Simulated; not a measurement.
# YGa6, settings compared

input.yaml:

```yaml
crystal:
  lattice:
    - [5.171717, 0.0, 0.0]
    - [0.0, 5.171717, 0.0]
    - [0.0, 0.0, 5.171717]
  atoms:
    - { symbol: "Y", position: [0.5, 0.5, 0.5] }
    - { symbol: Ga, position: [0.293, 0.0, 0.0] }
    - { symbol: Ga, position: [0.0, 0.293, 0.0] }
    - { symbol: Ga, position: [0.707, 0.0, 0.0] }
    - { symbol: Ga, position: [0.0, 0.707, 0.0] }
    - { symbol: Ga, position: [0.0, 0.0, 0.293] }
    - { symbol: Ga, position: [0.0, 0.0, 0.707] }
  symmetry: { tolerance: 0.0003 }
kpoints:
  mp_grid: { grid: [4, 4, 4], shift: [0, 0, 0] }
magnetization:
  spin_polarized: false
scf:
  occupations: { method: fermi_dirac }
hamiltonian:
  pseudopotentials: { kind: paw }
  xc: pbe
basis:
  ecutwfc: 420
output:
  forces: true
  stress: true
  eigenvalues: true
  write_density: true
  write_potential: true
  elf: true
  volumetric_format: npy
relax:
  max_steps: 40
  cell: {}
```

The command:

```bash
dft run input.yaml --threads 1 --pin off --max-ram 2560MiB --backend cpu --events-out ev --progress --plain --runs-dir out
```

Origin of the cell: a known structure type with other elements, at an estimated volume, so it need not be a known compound.

The smearing width isn't typed, so it takes its default of 0.1 eV.

Output of this run (shortened):

```
Pseudopotentials: kind: paw
Pseudopotential: Y, paw, valence charge 11, recommended cutoff 420 eV (normal), Y.paw
Pseudopotential: Ga, paw, valence charge 13, recommended cutoff 420 eV (normal), Ga.paw
Functional definition: PBE
  exchange = pbe_x(kappa = kappa, mu = beta*pi^2/3)
  correlation = pbe_c(beta = beta)
Crystal: 7 atoms, lattice volume = 138.326 Å³
Basis set: ecut = 420 eV, 2721 PW (Γ), exchange–correlation on 72×72×72 points (8 copies of the dense FFT grid, shifted against one another)
Bands: 54, of which v1, the nominal top of the filled ones, is band 45 counted from 1 (44 counted from 0)
Symmetry: 48 space group operations
Space group: Pm-3m (ITA 221), of the structure as read, at distance tolerance 1.6e-3 Å
k-points: 10 of 64
[… 4 lines left out …]
Initial density: superposition of atomic densities (neutral atoms: chi_scale 0, normalization atom), corrected by the library's trained network
Functional: x = pbe(κ = 0.804, μ = 0.219515), c = pbe(β = 0.066725)
SCF iter   1: F=—  HF=-26535.539304 eV  Δρ=4.68e-3  dr2=1.20e-1
SCF iter   2: F=—  HF=-26535.536160 eV  Δρ=4.58e-3  dr2=9.48e-2
SCF iter   3: F=—  HF=-26535.513085 eV  Δρ=9.38e-4  dr2=1.73e-3
SCF iter   4: F=—  HF=-26535.513165 eV  Δρ=3.65e-4  dr2=2.44e-4
SCF iter   5: F=—  HF=-26535.513053 eV  Δρ=1.23e-4  dr2=1.81e-5
SCF iter   6: F=—  HF=-26535.513042 eV  Δρ=6.18e-5  dr2=1.54e-5
SCF iter   7: F=—  HF=-26535.513041 eV  Δρ=1.45e-5  dr2=9.88e-7
SCF iter   8: F=-26535.513041 eV  HF=-26535.513041 eV  Δρ=3.58e-6  dr2=5.15e-8
relax step   1: F+E_penalty+E_count = -26535.513041 eV  Δ(F+E_penalty+E_count) = +0.000e0 eV  max|allowed force component| = 8.649e0 eV/Å  Δτ_max = 0.0000 Å  P = +46.078 GPa  Ω = 138.326 Å³ […]
relax step   2: F+E_penalty+E_count = -26541.044691 eV  Δ(F+E_penalty+E_count) = -5.532e0 eV  max|allowed force component| = 2.887e0 eV/Å  Δτ_max = 0.0403 Å  P = +20.107 GPa  Ω = 159.607 Å³ […]
relax step   3: F+E_penalty+E_count = -26543.051800 eV  Δ(F+E_penalty+E_count) = -2.007e0 eV  max|allowed force component| = 1.222e0 eV/Å  Δτ_max = 0.0120 Å  P = +6.747 GPa  Ω = 182.951 Å³  e […]
relax step   4: F+E_penalty+E_count = -26543.455821 eV  Δ(F+E_penalty+E_count) = -4.040e-1 eV  max|allowed force component| = 3.923e-1 eV/Å  Δτ_max = 0.0112 Å  P = +1.321 GPa  Ω = 197.269 Å³ […]
relax step   5: F+E_penalty+E_count = -26543.480014 eV  Δ(F+E_penalty+E_count) = -2.419e-2 eV  max|allowed force component| = 1.065e-1 eV/Å  Δτ_max = 0.0053 Å  P = +0.046 GPa  Ω = 201.125 Å³ […]
relax step   6: F+E_penalty+E_count = -26543.480821 eV  Δ(F+E_penalty+E_count) = -8.065e-4 eV  max|allowed force component| = 4.440e-3 eV/Å  Δτ_max = 0.0022 Å  P = -0.016 GPa  Ω = 201.270 Å³ […]
relax step   7: F+E_penalty+E_count = -26543.641227 eV  Δ(F+E_penalty+E_count) = -1.604e-1 eV  max|allowed force component| = 2.711e-2 eV/Å  Δτ_max = 0.0000 Å  P = +1.498 GPa  Ω = 201.270 Å³  stress off target by 1.50e0 GPa […]
relax step   8: F+E_penalty+E_count = -26543.671245 eV  Δ(F+E_penalty+E_count) = -3.002e-2 eV  max|allowed force component| = 8.168e-3 eV/Å  Δτ_max = 0.0013 Å  P = +0.385 GPa  Ω = 206.608 Å³ […]
relax step   9: F+E_penalty+E_count = -26543.673219 eV  Δ(F+E_penalty+E_count) = -1.975e-3 eV  max|allowed force component| = 2.686e-3 eV/Å  Δτ_max = 0.0006 Å  P = -0.010 GPa  Ω = 208.717 Å³ […]
relax step  10: F+E_penalty+E_count = -26543.674429 eV  Δ(F+E_penalty+E_count) = -1.210e-3 eV  max|allowed force component| = 2.472e-3 eV/Å  Δτ_max = 0.0000 Å  P = -0.023 GPa  Ω = 208.717 Å³  stress off target by 2.35e-2 GPa […]
SCF 10 converged in 8 iterations: F = -26543.674429 eV  dr2 = 4.19e-11
basis re-selected at this cell: Δ(F+E_penalty+E_count) = -1.210e-3 eV, ΔP = -0.013 GPa vs the last step (what re-selecting the basis moved, of the pressure what is left beyond the Pulay corre […]
SCF converged after 8 iterations
Free energy (F): -26543.674429 eV
Harris-Foulkes:  -26543.674429 eV  (|F-HF|=1.09e-11)
Internal energy: -26543.552942 eV  (E = F + TS)
E sigma→0 (E₀):  -26543.613686 eV
Entropy (-TS):   -0.121487 eV (-17.355 meV/atom)
Fermi energy:    5.882245 eV
--- Per-component energies (eV) ---
  E_band       = -697.166982
  E_kinetic    = 989.530859
  E_local      = -16475.787749  (includes V_loc(G=0)·N_el)
  E_nonlocal   = 2585.404464
  E_hartree    = 7620.193220
  E_xc         = -584.820030
  E_vxc        = -542.271158  (∫ρ·V_xc dr)
  E_paw        = -14742.977206  (= ΣΔE_a)
  E_vpaw       = -2494.428583  (= ΣTr[D̂ρ^β])
  E_aug_tail   = -0.000729  (compensation charges beyond the density's cutoff)
  E_ewald      = -5935.095772
  E_smearing   = -0.121487  (= −TS)
  Σ components = -26543.674429   (vs F -26543.674429, Δ=0.00e0)
--- Forces (eV/Å), atoms counted from 1 ---
  atom   1  Y      0.000000    -0.000000    -0.000000
  atom   2  Ga     0.002472     0.000000     0.000000
  atom   3  Ga     0.000000     0.002472    -0.000000
  atom   4  Ga    -0.002472     0.000000    -0.000000
  atom   5  Ga     0.000000    -0.002472     0.000000
  atom   6  Ga     0.000000     0.000000     0.002472
  atom   7  Ga    -0.000000    -0.000000    -0.002472
  max |Σ_I F_I| component: 1.55e-17 eV/Å
--- Stress (GPa, compression-positive) ---
       -0.023471       0.000000      -0.000000
        0.000000      -0.023471       0.000000
       -0.000000       0.000000      -0.023471
  P = ⅓ Tr σ = -0.0235 GPa (-0.235 kbar)
--- Relaxed structure (8 steps of the walk, 8 accepted, 2 SCFs on fresh bases) ---
  F+E_penalty+E_count = -26543.674429 eV   max|allowed force component| = 2.472e-3 eV/Å   (the final SCF, on the basis selected at the relaxed cell)
  cell:  # Å, volume = 208.7173 Å³
    - [5.931795, 0.0, 0.0]
    - [0.0, 5.931795, 0.0]
    - [0.0, 0.0, 5.931795]
  atoms:
    - { symbol: Y, position: [0.5, 0.5, 0.5] }
    - { symbol: Ga, position: [0.306336, 5.750e-19, 3.593e-19] }
    - { symbol: Ga, position: [6.708e-19, 0.306336, 3.593e-19] }
    - { symbol: Ga, position: [0.693664, 5.750e-19, 3.593e-19] }
    - { symbol: Ga, position: [6.708e-19, 0.693664, 3.593e-19] }
    - { symbol: Ga, position: [6.708e-19, 5.750e-19, 0.306336] }
    - { symbol: Ga, position: [6.708e-19, 5.750e-19, 0.693664] }
```

The same input was run again with these changes:

1. `basis.ecutrho_ratio` default → 8; `magnetization` { spin_polarized: false } → { spin_polarized: true } (starts: flip); typed moments: none
2. `basis.ecutwfc` 420 → "22.0 Ry"; `scf.occupations.method` fermi_dirac → tetrahedron_uncorrected; `scf.eigensolver.kind` default → davidson
3. `basis.ecutrho_ratio` default → 9
4. `relax.f_tol` default → 1.0e-09; `relax.max_steps` 40 → 30; `scf.max_iter` default → 50

| run | end | SCF iterations | volume (Å³/atom) | max force component (eV/Å) | gap on mesh (eV) | moment (μB) | ΔE(σ→0) (meV/atom) |
| --- | --- | --- | --- | --- | --- | --- | --- |
| base | converged | 66 | 29.82 | 0.002 | none | – | 0 |
| 1 | converged | 84 | 29.82 | 0.002 | none | 0.00 | 0.00 |
| 2 | converged | 220 | 29.98 | 0.000 | none | – | 118.20 |
| 3 | converged | 64 | 29.82 | 0.002 | none | – | 0.00 |
| 4 | relaxation steps ran out | 213 | – | – | – | – | – |

Energies are compared only where functional, datasets, charge and starting cell are the same.

Not properties of the system: run 2 (too coarse or loose: `basis.ecutwfc` = "22.0 Ry").

Caveats of the base run: no moments, though an odd count or open d shells may carry them; the given cell is far from equilibrium, with atoms too close or a volume far off; the k mesh is coarse if the cell is a metal; the relaxation held the start's symmetry, so the end may be a saddle point.

Run 1: spin is on but no moment was typed.
Run 2: forces and stress under tetrahedra may miss the slope of the energy; the cutoff lies below the datasets' advice.

The base run ran for 100 s of wall time on 1 CPU thread(s) of a shared host, from the program's own first density.
